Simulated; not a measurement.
## Energy ranking of OsF₂ structures

These are results of DFT PBE, scalar-relativistic, plane waves, PAW, not measurements. All cells share a 420 eV cutoff and Γ-centred k meshes spaced at most about 0.3 Å⁻¹ (about 0.25 or finer for metals, 2π included). No spin polarisation.

Energies over the elements count from the elements' standard structures at the same level (F₂ as a molecule), with no fitted energy shifts.

Temperature and zero-point effects are left out. Larger cells and other orderings weren't all tried, so the list isn't exhaustive. Weakly bound directions are ill-defined at this level, which has no dispersion term (R-3m), and this can change margins and order among such cells. Spin–orbit coupling, which can matter for Os, is left out. Kohn–Sham gaps at this level usually fall short of measured ones.

Invented guesses were relaxed alike, and ends that match in structure were merged. ΔE counts from the first row. Coordination counts F atoms around Os (those within 1.25 times the shortest such distance or 1.15 times the sum of covalent radii). The ends were matched against large subsets of the Crystallography Open Database and the Materials Project, so a missing match doesn't prove that a structure is unreported.

| # | reached from | type and space group | atoms | Å³/atom | coordination | ΔE (meV/atom) | gap on mesh (eV) | in databases |
| --- | --- | --- | --- | --- | --- | --- | --- | --- |
| 1 | random cell | P6/mmm (No. 191) | 3 | 11.3 | Os 6 | 0 | 0.00 | no match |
| 2 | cadmium chloride type (R-3m) | cadmium chloride, R-3m (No. 166) | 3 | 16.4 | Os 6 | 124 | 0.67 | no match |
| 3 | Hg2Rh type (P4/mmm) | P4/mmm (No. 123) | 3 | 13.3 | Os 8 | 274 | 0.00 | no match |

The lowest: Space group P6/mmm (No. 191), hexagonal, a = 3.894 Å, c = 2.571 Å. Os has 6 F at 2.25 Å and 2 Os at 2.57 Å; around F lie 3 F at 2.25 Å, 3 Os at 2.25 Å and 2 F at 2.57 Å. Its energy over the elements is −0.26 eV/atom. Whether it is stable depends on the other phases of the system, which aren't compared here. An observed structure of this formula, if there is one, may be missing.

```xyz
3
Lattice="3.8943 0.0000 0.0000 -1.9472 3.3726 0.0000 0.0000 0.0000 2.5707" Properties=species:S:1:pos:R:3 pbc="T T T"
Os    0.0000    0.0000    1.2854
F     0.0000    2.2484    1.2854
F     1.9472    1.1242    1.2854
```

The second: Space group R-3m (No. 166), trigonal, a = 3.381 Å, c = 14.884 Å. Os has 6 F at 2.14 Å; around F lie 3 Os at 2.14 Å and 3 F at 2.61 Å. Counting F atoms around Os, the first and the second both have Os 6. Cells relaxed within their symmetry can be saddle points.

```yaml
crystal:
  lattice:
    - [1.69026, 0.97587, 4.96126]
    - [-1.69026, 0.97587, 4.96126]
    - [0.00000, -1.95174, 4.96126]
  atoms:
    - { symbol: Os, position: [0.00000, 0.00000, 0.00000] }
    - { symbol: F, position: [0.72496, 0.72496, 0.72496] }
    - { symbol: F, position: [0.27504, 0.27504, 0.27504] }
```

Some structure types and database cells were kept out of the candidates from the start, so a known form may be missing.
